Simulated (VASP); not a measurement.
## AlAs: single point with HSE06

The system is AlAs.

```
Al As
1.0
     4.00698    0.00000    0.00000
    -2.00349    3.47015    0.00000
     0.00000    0.00000    6.58414
Al As
2 2
Direct
  0.33333 0.66667 0.00026
  0.66667 0.33333 0.50026
  0.33333 0.66667 0.37474
  0.66667 0.33333 0.87474
```

The cell was built by a generator and needn't be a form met in nature.

```yaml
Program: VASP 6.6.1
Task: single point
Functional: HSE06
Potentials_or_basis: VASP PAW PBE potentials, release 64 (Al, As)
Cutoff: 520 eV
k_mesh: 6 × 6 × 4
Occupations: gaussian, width 0.01 eV
Spin: no spin polarisation
```

```json
{
 "Pressure": "-0.1 GPa",
 "Largest force": "0.009 eV/Å",
 "Band gap on the k mesh": "2.41 eV, indirect (least direct gap 2.51 eV)"
}
```

Forces on the atoms (eV/Å):
```
Al   0.000  0.000 -0.009
Al   0.000  0.000 -0.009
As   0.000  0.000  0.009
As   0.000  0.000  0.009
```

Levels at points of the mesh, in eV from the valence-band top:
```csv
k point,band 6,band 7,band 8,band 9,band 10,band 11
"(0.00, 0.00, 0.00)",-0.14,0.00,0.00,2.51,2.86,4.79
"(0.50, 0.00, 0.00)",-2.45,-2.20,-1.00,2.41,3.81,4.55
"(0.00, 0.00, 0.50)",-0.59,-0.59,-0.59,3.34,3.34,5.41
"(0.50, 0.00, 0.50)",-1.89,-1.85,-1.85,2.63,2.63,3.86
```

Wall time 26 min on 1 thread of Intel(R) Xeon(R) 6975P-C (Granite Rapids), with other jobs on the host, peak memory 0.35 GiB.

Caveat: the PAW data sets were made with another functional, which shifts forces and pressure a little. A k mesh can miss the band edges.
